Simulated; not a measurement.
# What a change of settings does to a run on YbSb

The cell was built from the rocksalt type and relaxed in the same program; it needn't be a known or the stable phase. The listed cell was then made from it by scaling, straining or moving an atom.

First run: DFT, LDA, all-electron LAPW, scalar-relativistic.

Command: `dft run input.yaml --threads 1 --pin off --max-ram 2048MiB --backend cpu --events-out ev --progress --plain --runs-dir out` The run took 21 s on 1 thread of Arm Neoverse V1, on a shared host, peak memory 0.36 GiB.

```yaml
crystal:
  lattice:
    - [0.0, 3.0771908936, 3.0771908936]
    - [3.0771908936, 0.0, 3.0771908936]
    - [3.0771908936, 3.0771908936, 0.0]
  atoms:
    - { symbol: Yb, position: [0.0, 0.0, 0.0] }
    - { symbol: Sb, position: [0.5, 0.5, 0.5] }
kpoints:
  mp_grid: { grid: [9, 9, 9] }
scf:
  occupations: { method: fermi_dirac, width: 0.05 }
hamiltonian:
  xc: lda
  pseudopotentials: { kind: all_electron, lapw: { basis_error: 0.001 } }
output:
  forces: true
  stress: true
  eigenvalues: true
```

Result: converged; pressure -2.84 GPa; 14 SCF iterations.

Where the f shell is localised, expect the real compound to differ from this run without U.

Spin–orbit coupling is left out, though it moves levels of the heavy atoms by tenths of an eV or more.

A second input differs as follows:

```diff
@@ -9,6 +9,8 @@
 kpoints:
   mp_grid: { grid: [9, 9, 9] }
+  KSPACING: 60
 scf:
   occupations: { method: fermi_dirac, width: 0.05 }
+  max_iter: 100
 hamiltonian:
   xc: lda
```

Q: What is wrong with it, and what does the program do?

A: The fault is a keyword of another program. The run refused before any iteration. The log ends:
```
10 |   mp_grid: { grid: [9, 9, 9] }
11 |   KSPACING: 60
   |   ^ unknown field `KSPACING`, expected one of mp_grid, list, band_path, initial_grid, further_shifts
12 | scf:
13 |   occupations: { method: fermi_dirac, width: 0.05 }
   |
```
